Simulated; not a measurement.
CaSe (honeycomb monolayer), relaxed with r2SCAN. The sheet's in-plane cell has a = 4.767 Å, b = 4.767 Å (γ = 120.0°), and its outermost atoms lie 0.00 Å apart along the normal. Around Ca lie 3 Se at 2.75 Å; around Se lie 3 Ca at 2.75 Å.

The axes x, y and z are those of this cell:
```
CELL_PARAMETERS angstrom
4.76670 0.00000 0.00000
-2.38335 4.12808 0.00000
0.00000 0.00000 24.60000
ATOMIC_POSITIONS crystal
Ca 0.33333 0.66667 0.33333
Se 0.66667 0.33333 0.33334
```
Periodic in the plane only; c spans the vacuum.

Unstrained: PBE gives an indirect gap of 3.005 eV, from K to Γ; the least direct gap is 3.154 eV at Γ. r2SCAN gives an indirect gap of 3.593 eV, from K to Γ; the least direct gap is 3.747 eV at Γ. With HSE06 the valence top lies at K and the conduction bottom at Γ, 3.858 eV higher; the smallest vertical gap, at Γ, is 4.038 eV. Meshes: PBE 6×6×1, r2SCAN 6×6×1, HSE06 6×6×1. Strains are changes of length per length, and xy shears are angles. After each strain the atoms were relaxed again with r2SCAN within the symmetry that the strain leaves, so tilts or polar shifts that break it weren't tested; points keep the names that they have in the unstrained zone. (Calculated; spin-unpolarised; the phase may be known or hypothetical.)

**Question.** Apply in-plane biaxial -2.5 %. How far does the gap move, against the unstrained cell?

**Answer.** PBE: the gap goes from 3.005 to 3.164 eV (+0.159 eV). r2SCAN: the gap goes from 3.593 to 3.753 eV (+0.160 eV). HSE06: the gap goes from 3.858 to 4.028 eV (+0.170 eV). The r2SCAN energy rises by 20.5 meV an atom.

**Question.** Apply uniaxial -5.0 % along x, other directions held. How far does the gap move, against the unstrained cell?

**Answer.** PBE: the gap goes from 3.005 to 3.120 eV (+0.115 eV); the edges move from K → Γ to M → Γ; the M points, equivalent before, split by 39 meV, and the valence top lies at those like (0, 1/2, 0). r2SCAN: the gap goes from 3.593 to 3.700 eV (+0.107 eV); the edges move from K → Γ to M → Γ; the M points, equivalent before, split by 47 meV, and the valence top lies at those like (0, 1/2, 0). HSE06: the gap goes from 3.858 to 4.017 eV (+0.159 eV). The r2SCAN energy rises by 22.0 meV an atom.

**Question.** Apply xy shear, engineering strain (angle) +2.0 %. How far does the gap move, against the unstrained cell?

**Answer.** PBE: the gap goes from 3.005 to 3.002 eV (-0.003 eV); the edges go from K → Γ to (1/3, 3/8, 0) → Γ. r2SCAN: the gap goes from 3.593 to 3.590 eV (-0.003 eV); the edges go from K → Γ to (1/3, 3/8, 0) → Γ. The r2SCAN energy rises by 0.3 meV an atom.

**Question.** Estimate what uniaxial +4.0 % along y, other directions held does to the gap.

**Answer.** PBE: the gap goes from 3.005 to 2.863 eV (-0.142 eV); the edges go from K → Γ to (0.396, 0.292, 0) → Γ. r2SCAN: the gap goes from 3.593 to 3.448 eV (-0.145 eV); the edges go from K → Γ to (0.396, 0.292, 0) → Γ. HSE06: the gap goes from 3.858 to 3.707 eV (-0.151 eV); the edges go from K → Γ to (0.396, 0.292, 0) → Γ. The r2SCAN energy rises by 14.8 meV an atom.

The runs are scalar-relativistic, without spin-orbit coupling.

Where an edge lies off the special points, it is a point of the mesh or the k point where a search put PBE's edge or least direct gap, reused for the other functionals, whose own edges may lie a little apart.

Coordinates of k points refer to the reciprocal vectors of the primitive cell of the runs.

For some runs the program warns that the potential is rough where the density is thin, which bears on empty states near the vacuum.

Wall time of the runs with 2 atoms in the input: PBE single point (5 runs), 2.7 to 6.4 s each; r2SCAN single point (5 runs), 7.1 to 18 s each; HSE06 single point (4 runs), 2.5 to 4.3 min each. They ran on 4 threads of Arm Neoverse V1. Launch command: `dft run input.yaml --threads 4 --pin off --max-ram 5529MiB --backend cpu --events-out ev --progress --plain --runs-dir out`. Each time covers all that its run computed. The hosts were shared with other jobs. The program was a development build.
